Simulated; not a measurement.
Method: DFT PBE, scalar-relativistic, plane waves, PAW. All cells share a 420 eV cutoff and Γ-centred k meshes spaced at most about 0.3 Å⁻¹ (about 0.25 or finer for metals, 2π included). No spin polarisation in the final relaxations.

All energies are static (0 K, no zero-point motion).

Two forms of NbMo₂S₆ were relaxed alike.

A.

```yaml
crystal:
  lattice:
    - [3.27250, 0.00000, 0.00000]
    - [-1.63625, 2.83407, 0.00000]
    - [0.00000, 0.00000, 19.84601]
  atoms:
    - { symbol: Nb, position: [0.00000, 0.00000, 0.50000] }
    - { symbol: Mo, position: [0.00000, 0.00000, 0.83495] }
    - { symbol: Mo, position: [0.00000, 0.00000, 0.16505] }
    - { symbol: S, position: [0.33333, 0.66667, 0.91261] }
    - { symbol: S, position: [0.33333, 0.66667, 0.24268] }
    - { symbol: S, position: [0.33333, 0.66667, 0.57997] }
    - { symbol: S, position: [0.66667, 0.33333, 0.08739] }
    - { symbol: S, position: [0.66667, 0.33333, 0.42003] }
    - { symbol: S, position: [0.66667, 0.33333, 0.75732] }
```

B.

```yaml
crystal:
  lattice:
    - [3.23957, 0.00000, 0.00000]
    - [-1.61979, 2.80555, 0.00000]
    - [0.00000, 0.00000, 27.91967]
  atoms:
    - { symbol: Nb, position: [0.66667, 0.33333, 0.00000] }
    - { symbol: Mo, position: [0.33333, 0.66667, 0.75322] }
    - { symbol: Mo, position: [0.33333, 0.66667, 0.24678] }
    - { symbol: S, position: [0.33333, 0.66667, 0.05726] }
    - { symbol: S, position: [0.66667, 0.33333, 0.80852] }
    - { symbol: S, position: [0.66667, 0.33333, 0.30212] }
    - { symbol: S, position: [0.33333, 0.66667, 0.94274] }
    - { symbol: S, position: [0.66667, 0.33333, 0.69788] }
    - { symbol: S, position: [0.66667, 0.33333, 0.19148] }
```

Question: Which is lower in energy, and by how much?

Answer: B is lower, by 194 meV/atom. A has space group P-3m1 (No. 164), 20.5 Å³/atom and no gap on its mesh; B has space group P-6m2 (No. 187), 28.2 Å³/atom and no gap. Counting S atoms around Mo and Nb (those within 1.25 times the shortest such distance or 1.15 times the sum of covalent radii), A and B both have Nb 6, Mo 6. Both come from invented guesses.

No dispersion correction is applied, so the spacing and binding between layers, chains or molecules are poorly described (P-3m1, P-6m2), and this can change margins and order among such cells. In P-3m1, P-6m2 an odd number of electrons in the primitive cell allows no gap without spin; a larger cell or a magnetic state could open one. Cells relaxed within their symmetry can be saddle points.

B's advantage of 194 meV/atom most likely reflects metal coordination: its layers are all trigonal prismatic, whereas those of A are all octahedral. In a prismatic field the metal dz²-derived band drops below the other d states, and the two d electrons of Mo(IV) fill it. Octahedral coordination leaves them in a partly filled t2g manifold. Nb(IV), with one d electron fewer, gains less from the prism and leaves holes in the dz²-derived states, consistent with the missing gap in B.

The larger volume of B says nothing about the packing within its layers. It comes mainly from a vacuum-like void between neighbouring Mo layers, so B is effectively a stack of separated Mo–Nb–Mo trilayers rather than a compact bulk crystal, and its volume is not a prediction of bulk density. Octahedral Mo disulfide layers are also known to distort by forming metal–metal bonds, which A's single metal site per layer excludes, so the margin probably overstates the cost of octahedral coordination once such distortion is allowed.

Timing: of two of the runs behind this (PBE cell relaxation; inputs of 9 atoms), the shorter took 2.4 min of wall time and the longer 4 min, on one thread of Arm Neoverse V1. Launch command: `dft run input.yaml --threads 1 --pin off --max-ram 2560MiB --backend cpu --events-out ev --progress --plain --runs-dir out`. The hosts were shared, so the times are rough. The program was a development build.
